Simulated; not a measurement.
## SnS under strain: S-33 nuclear quadrupole resonance

Cell: an entry of the Crystallography Open Database (COD), relaxed with PBE at fixed cell and then changed (z stretched by 3 %, ions relaxed).

```xyz
8
Lattice="11.3200 0.0000 0.0000 0.0000 4.0500 0.0000 0.0000 0.0000 4.3693" Properties=species:S:1:pos:R:3 pbc="T T T"
Sn    1.3632    1.0125    0.5403
Sn    4.2968    3.0375    2.7249
Sn    7.0232    1.0125    1.6443
Sn    9.9568    3.0375    3.8289
S     9.6371    1.0125    2.0845
S     7.3429    3.0375    4.2692
S     3.9771    1.0125    0.1001
S     1.6829    3.0375    2.2847
```

Atom numbers follow the list; atoms alike are taken as one site, whose name carries the number of the first.

The numbers come from a DFT calculation (PBE, plane waves and PAW, scalar-relativistic, 420 eV cutoff, Γ-centred 4×11×10 k-points, Fermi–Dirac smearing 0.02 eV).

S-33: I = 3/2, Q = -69.40 mb (year-2017 value). Static lattice, zero field.

Q: At which frequencies do the S-33 NQR lines lie?

A: For I = 3/2 there is one line, ν = (|C_Q|/2)(1 + η²/3)^½.

```
site       atoms  V_zz (10²¹ V/m²)  C_Q (MHz)     η  line frequencies (MHz)
   S  5, 6, 7, 8             -3.44       5.77  0.07                    2.89
```

At S V_zz stands upright on the plane through its three neighbours (within 12°).

Without spin–orbit coupling (the program notes it for Sn) the gradients can shift by some per cent, and by up to a factor of two, as the program warns.

Timing: the run behind this (8 atoms in its input) took 3.5 min on one thread of Intel Xeon Platinum 8488C (Sapphire Rapids), with a peak memory of 1.1 GiB. Command: `dft run input.yaml --threads 1 --pin off --max-ram 3072MiB --backend cpu --events-out ev --progress --plain --runs-dir out`. The host was shared with other jobs. The program was a development build.
